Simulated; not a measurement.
**6 guesses for LuHfF and where they end**

Theory: DFT PBE, scalar-relativistic, plane waves, PAW. Settings: cutoff 420 eV, Γ-centred meshes spaced at most about 0.3 Å⁻¹, and about 0.25 Å⁻¹ or finer for metals (2π included), Gaussian smearing. No spin polarisation in the final relaxations.

Each guess was relaxed in cell and atoms at zero pressure, within the symmetry of its start. All energies are static (0 K, no zero-point motion). Coordination counts F atoms around Hf and Lu (those within 1.25 times the shortest such distance or 1.15 times the sum of covalent radii, 1.27 where that leaves under three; a plus sign parts nearer from farther groups; the shortest distance is added where it exceeds 1.18 times the sum of covalent radii).

```csv
guess,made from,start group,V start (Å³/atom),end group,V end (Å³/atom),coordination at the end,gap on mesh (eV),E over the lowest end (meV/atom)
1,EuGaSi type,P-6m2,19.0,?,?,?,?,?
2,EuSnP type,P4/nmm,18.6,P4/nmm,19.7,"Lu 1+4, Hf 1 from 3.0 Å",0,0
3,random cell,P-6m2,18.3,P-6m2,24.4,"Lu 6 from 3.8 Å, Hf 3",0,803
4,NdFeSi type,P4/nmm,19.0,P4/nmm,19.8,"Lu 4 from 4.2 Å, Hf 4",0,109
5,LaPPd type,P6_3/mmc,17.5,P6_3/mmc,22.7,"Lu 6 from 3.6 Å, Hf 3",0,639
6,YCoC type,P4/mmm,17.9,P4/mmm,18.7,"Lu 4, Hf 2",0,239
```

Guess 1 as it starts:

```
CELL_PARAMETERS angstrom
3.93138 0.00000 0.00000
-1.96569 3.40468 0.00000
0.00000 0.00000 4.25244
ATOMIC_POSITIONS crystal
Lu 0.00000 0.00000 0.00000
Hf 0.33333 0.66667 0.50000
F 0.66667 0.33333 0.50000
```

Q: Predict the end of this guess and its energy over the lowest end.

A: It ends in space group P-6m2 (No. 187), with a = 3.670 Å, c = 5.839 Å, 22.7 Å³/atom and no gap. It lies 0.64 eV/atom over the lowest end, within the noise of guess 5 and below guess 3. Counting F atoms around Hf and Lu, this end has Lu 6 from 3.6 Å, Hf 3 and the lowest (guess 2) has Lu 1+4, Hf 1 from 3.0 Å.

```
Lu Hf F
1.0
     3.67011    0.00000    0.00000
    -1.83506    3.17841    0.00000
     0.00000    0.00000    5.83896
Lu Hf F
1 1 1
Direct
  0.00000 0.00000 0.00000
  0.33333 0.66667 0.50000
  0.66667 0.33333 0.50000
```

The zero of energy is the elements' standard structures at the same level (F₂ as a molecule); no fitted shifts are applied.

Q: Is the lowest end bound against the elements?

A: Yes: its formation energy is −1.38 eV/atom. It lies below the elements, which doesn't yet make it stable against other compounds or structures.

The k mesh leaves some 4 meV/atom of noise in the energy of each metallic cell. Spin–orbit coupling, which can matter for Hf, is left out. A magnetic state wasn't ruled out in cells without spin, among them P6_3/mmc, P-6m2 at 22.7 Å³/atom, P-6m2 at 24.4 Å³/atom. Cells relaxed within their symmetry can be saddle points. A lower structure may well exist outside this small set. Some candidate types were left out of the draw beforehand, so a known form may be missing.

Timing: 6 of the runs behind this (PBE cell relaxation; inputs of 3 to 6 atoms) took 4.9 to 8.4 min of wall time each (median 6.2 min), on one thread of Intel Xeon at 2.5 GHz (Skylake/Cascade Lake). Launch command: `dft run input.yaml --threads 1 --pin off --max-ram 2560MiB --backend cpu --events-out ev --progress --plain --runs-dir out`. The hosts were shared, and the program was a development build.
